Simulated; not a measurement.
KAlH4 at a changed volume — 41K NMR of the central transition

Cell: a Materials Project structure (computed, not necessarily an observed phase), relaxed with PBE at fixed cell and then changed (volume scaled by 0.95, ions relaxed).

Space group Pnma (No. 62); a = 8.6194, b = 5.6232, c = 7.1481 Å.

| site | Wyckoff | site symmetry | x | y | z |
| --- | --- | --- | --- | --- | --- |
| K | 4c | .m. | 0.8266 | 0.7500 | 0.8356 |
| Al | 4c | .m. | 0.5725 | 0.2500 | 0.8208 |
| H9 | 8d | 1 | 0.9171 | 0.9830 | 0.1853 |
| H17 | 4c | .m. | 0.7225 | 0.2500 | 0.9592 |
| H21 | 4c | .m. | 0.0909 | 0.7500 | 0.4343 |

One atom of each set is listed.

The numbers come from a DFT calculation (PBE, plane waves and PAW, scalar-relativistic, 420 eV cutoff, Γ-centred 4×5×4 k-points, Fermi–Dirac smearing 0.02 eV).

41K has I = 3/2 and Q = 73.40 mb (Pyykkö 2018); at 11.7 T its Larmor frequency is ν₀ = 12.8 MHz. Only the quadrupole interaction is simulated: positions count from each site's isotropic chemical shift, and J coupling is left out, as are shift anisotropy and dipolar coupling, which fast spinning averages.

Simulated pattern of one K site (fast magic-angle spinning, Gaussian broadening 0.4 kHz):

(offset (kHz), height): (-7.463, 0), (-7.128, 5), (-6.792, 9), (-6.456, 10), (-6.120, 15), (-5.785, 25), (-5.449, 29), (-5.113, 31), (-4.778, 34), (-4.442, 40), (-4.106, 61), (-3.770, 100), (-3.435, 88), (-3.099, 81), (-2.763, 90), (-2.427, 90), (-2.092, 70), (-1.756, 58), (-1.420, 51), (-1.084, 46), (-0.749, 42), (-0.413, 37), (-0.077, 15), (0.259, 1)

(1) Which |C_Q| and η does the pattern imply?

## Answers

(1) The pattern spans 7.01 kHz before broadening and its centre of gravity is at -3.03 kHz, which fixes P_Q; the places of the horns and steps fix η. That gives P_Q = 1.24 MHz, |C_Q| = 1.17 MHz and η = 0.63. The sign of C_Q can't be read from the pattern.

The run behind this (24 atoms in its input) needed 77 s of wall time on one thread of Arm Neoverse V1, with a peak memory of 0.76 GiB. Launch command: `dft run input.yaml --threads 1 --pin off --max-ram 3072MiB --backend cpu --events-out ev --progress --plain --runs-dir out`. The host was shared, so the time is rough. The program was a development build.
